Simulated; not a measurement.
input.yaml

```yaml
crystal:
  lattice:
    - [4.9131249247, 0.0, 0.0]
    - [-2.4565624623, 4.2548909968, 0.0]
    - [0.0, 0.0, 2.7479247395]
  atoms:
    - { symbol: Ta, position: [1.0, 0.0, 0.0] }
    - { symbol: Ta, position: [0.3333333333, 0.6666666667, 0.5] }
    - { symbol: Ta, position: [0.6666666667, 0.3333333333, 0.5] }
hamiltonian:
  xc: r2scan
  pseudopotentials:
    kind: paw
    paw:
      Ta: "pseudopotentials/Ta.paw"
basis:
  ecutwfc: 500
  fft_grid_basis: typed
kpoints:
  mp_grid: { grid: [9, 9, 13], shift: [0, 0, 0] }
magnetization:
  spin_polarized: false
scf:
  occupations: { method: fermi_dirac, width: 0.1 }
  lower_state_search: "off"
output:
  stress: true
```

and its output:

```
Engine: dft, x86_64-unknown-linux-gnu
Pseudopotentials: kind: paw
Pseudopotential: Ta, paw, valence charge 13, recommended cutoff 500 eV (meta_gga) 
Functional definition: r2SCAN
  parameter k0 = 0.174
  parameter k1 = 0.065
  parameter a1 = 4.9479
  exchange = r2scan_x(k0 = k0, k1 = k1, a1 = a1)
  correlation = r2scan_c
Crystal: 3 atoms, lattice volume = 57.445 Å³
Basis set: ecut = 500 eV, 1457 PW (Γ), exchange–correlation on 144×144×96 points (64 copies of the dense FFT grid, shifted against one another)
Bands: 24, of which v1, the nominal top of the filled ones, is band 20 counted from 1 (19 counted from 0)
Symmetry: 24 space group operations
Space group: P6/mmm (ITA 191), of the structure as read, at distance tolerance 3.9e-5 Å
k-points: 84 of 1053
Non-local potential: Ta, projectors of the file, l = 0: 3, l = 1: 2, l = 2: 2, l = 3: 1
PAW form: soft (Blöchl's): semilocal exchange-correlation on the pseudo side does not see the compensation charge
PAW frozen core: Ta, regenerated for the run's functional (the file was generated under x = pbe(κ = 0.804, μ = 0.2195149727645171), c = pbe(β = 0.06672455060314922))
PAW one-centre angular grid: Ta, 590 points (default); XC on 160 Gauss nodes
Initial density: superposition of atomic densities (neutral atoms: chi_scale 0, normalization atom), corrected by the library's trained network
Initial wavefunctions: pseudopotential atomic-orbital guess
Functional: x = r2scan, c = r2scan; τ floored in thin density (d = 2e-4 eV/Å³)
SCF iter   1: F=-29832.241296 eV  HF=-29832.241947 eV  |F-HF|=6.51e-4  |Δ(HF+E_count)|=         —  Δρ=1.12e-2  dr2=8.31e-2  dr2_τ=4.77e-2  ethr=1.77e-3  ⟨swp⟩=4.9  Hψ=9067  notcnv=0
SCF iter   2: F=-29832.290696 eV  HF=-29832.286489 eV  |F-HF|=4.21e-3  |Δ(HF+E_count)|=   4.45e-2  Δρ=6.68e-3  dr2=1.22e-2  dr2_τ=2.34e-3  ethr=2.13e-4  ⟨swp⟩=1.1  Hψ=3037  notcnv=0
SCF iter   3: F=-29832.291343 eV  HF=-29832.292174 eV  |F-HF|=8.31e-4  |Δ(HF+E_count)|=   5.68e-3  Δρ=2.53e-3  dr2=3.42e-3  dr2_τ=5.18e-4  ethr=3.12e-5  ⟨swp⟩=2.2  Hψ=2894  notcnv=0
SCF iter   4: F=-29832.292810 eV  HF=-29832.292828 eV  |F-HF|=1.81e-5  |Δ(HF+E_count)|=   6.54e-4  Δρ=3.88e-4  dr2=5.92e-5  dr2_τ=5.38e-6  ethr=8.76e-6  ⟨swp⟩=2.0  Hψ=2959  notcnv=0
SCF iter   5: F=-29832.292831 eV  HF=-29832.292834 eV  |F-HF|=3.16e-6  |Δ(HF+E_count)|=   6.31e-6  Δρ=7.89e-5  dr2=6.53e-6  dr2_τ=5.25e-7  ethr=1.52e-7  ⟨swp⟩=2.0  Hψ=2669  notcnv=0
SCF iter   6: F=-29832.292834 eV  HF=-29832.292834 eV  |F-HF|=2.14e-7  |Δ(HF+E_count)|=   3.29e-7  Δρ=1.67e-5  dr2=3.52e-7  dr2_τ=7.99e-9  ethr=1.67e-8  ⟨swp⟩=2.1  Hψ=2513  notcnv=0
SCF iter   7: F=-29832.292834 eV  HF=-29832.292834 eV  |F-HF|=2.74e-9  |Δ(HF+E_count)|=   2.98e-8  Δρ=4.12e-6  dr2=4.95e-9  dr2_τ=1.32e-9  ethr=2.56e-10  ⟨swp⟩=4.5  Hψ=6652  notcnv=0
SCF 1 converged in 7 iterations: F = -29832.292834 eV  dr2 = 4.95e-9
SCF converged after 7 iterations
Free energy (F): -29832.292834 eV
Harris-Foulkes:  -29832.292834 eV  (|F-HF|=2.74e-9)
Internal energy: -29832.195540 eV  (E = F + TS)
E sigma→0 (E₀):  -29832.244187 eV
Entropy (-TS):   -0.097295 eV (-32.432 meV/atom)
Fermi energy:    17.559057 eV
--- Per-component energies (eV) ---
  E_band       = -400.599002
  E_kinetic    = 1095.676532
  E_local      = -1765.433422  (includes V_loc(G=0)·N_el)
  E_nonlocal   = 43.783747
  E_hartree    = 607.642126
  E_xc         = -611.194554
  E_vxc        = -663.102695  (∫ρ·V_xc dr)
  E_paw        = -25268.122337  (= ΣΔE_a)
  E_vpaw       = -360.216292  (= ΣTr[D̂ρ^β])
  E_aug_tail   = 0.000238  (compensation charges beyond the density's cutoff)
  E_vtau       = 33.408829  (kinetic-family band-sum trace: ∫τ·v_τ [+ j·A + Jᵃ·Aᵃ] dr)
  E_ewald      = -3932.279029
  E_core_change = -2.268841  (= ΣΔE_core)
  E_smearing   = -0.097295  (= −TS)
  E_closure    = 0.000000  (closes the sum)
  Σ components = -29832.292834   (vs F -29832.292834, Δ=0.00e0)
--- Stress (GPa, compression-positive) ---
       -6.644803       0.000000       0.000000
        0.000000      -6.644803       0.000000
        0.000000       0.000000      -7.829643
  P = ⅓ Tr σ = -7.0397 GPa (-70.397 kbar)
```

Command:

```sh
dft run input.yaml --threads 1 --pin off --max-ram 3584MiB --backend cpu --events-out ev --progress --plain --runs-dir out
```

On 1 thread of Intel(R) Xeon(R) Platinum 8259CL CPU @ 2.50GHz (Skylake/Cascade Lake) (shared host) this took about 24 s of wall time and 20 s of CPU time.
